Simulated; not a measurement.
Level of theory: DFT PBE, scalar-relativistic, plane waves, PAW. Settings: cutoff 420 eV, Γ-centred meshes spaced at most about 0.3 Å⁻¹, and about 0.25 Å⁻¹ or finer for metals (2π included), Gaussian smearing. No spin polarisation.

All energies are static (0 K, no zero-point motion).

Question: Which of these relaxed structures of TaBi2O2 is the lowest in energy?
A.

```xyz
5
Lattice="-2.0187 2.0187 5.9725 2.0187 -2.0187 5.9725 2.0187 2.0187 -5.9725" Properties=species:S:1:pos:R:3 pbc="T T T"
Ta    0.0000    0.0000    0.0000
Bi    0.0000    0.0000    3.5482
Bi    0.0000    0.0000    8.3968
O     0.0000    2.0187    0.0000
O     2.0187    0.0000    0.0000
```

B.

```xyz
5
Lattice="2.7210 -2.7271 0.0000 2.7210 2.7271 0.0000 -2.0561 0.0000 7.9938" Properties=species:S:1:pos:R:3 pbc="T T T"
Ta    2.7210    2.5542    0.0000
Bi    3.0847   -0.2693    4.7937
Bi    0.3012   -0.2693    3.2001
O     2.0331    1.2118    7.6622
O     1.3528    1.2118    0.3315
```

C.

```xyz
5
Lattice="3.3312 0.0000 0.0000 -1.6656 2.8849 0.0000 0.0000 0.0000 11.6332" Properties=species:S:1:pos:R:3 pbc="T T T"
Ta    0.0000    0.0000    0.0000
Bi    1.6656    0.9616    4.3611
Bi    0.0000    1.9233    7.2721
O     0.0000    1.9233    0.8173
O     1.6656    0.9616   10.8158
```

Answer: B. The next of these, C, lies 155 meV/atom higher. Forms: B C2; C P-3m1; A I4/mmm. Counting O atoms around Bi and Ta (those within 1.25 times the shortest such distance or 1.15 times the sum of covalent radii; a plus sign parts nearer from farther groups; the shortest distance is added where it is long for a bond): B has Ta 4, Bi 2+2 from 3.4 Å; C has Ta 6, Bi 3 from 4.0 Å; A has Ta 4, Bi 4 from 3.2 Å. All come from invented guesses.

Weakly bound directions are ill-defined at this level, which has no dispersion term (P-3m1), and this can change margins and order among such cells. These runs have no spin–orbit coupling, which can matter for Bi and Ta. In C2, P-3m1, I4/mmm an odd number of electrons in the primitive cell allows no gap without spin; a larger cell or a magnetic state could open one. A magnetic state wasn't ruled out in cells without spin, among them C2, P-3m1, I4/mmm. Cells relaxed within their symmetry can be saddle points. Some types were kept out of the candidates beforehand, so the set may lack a known form.
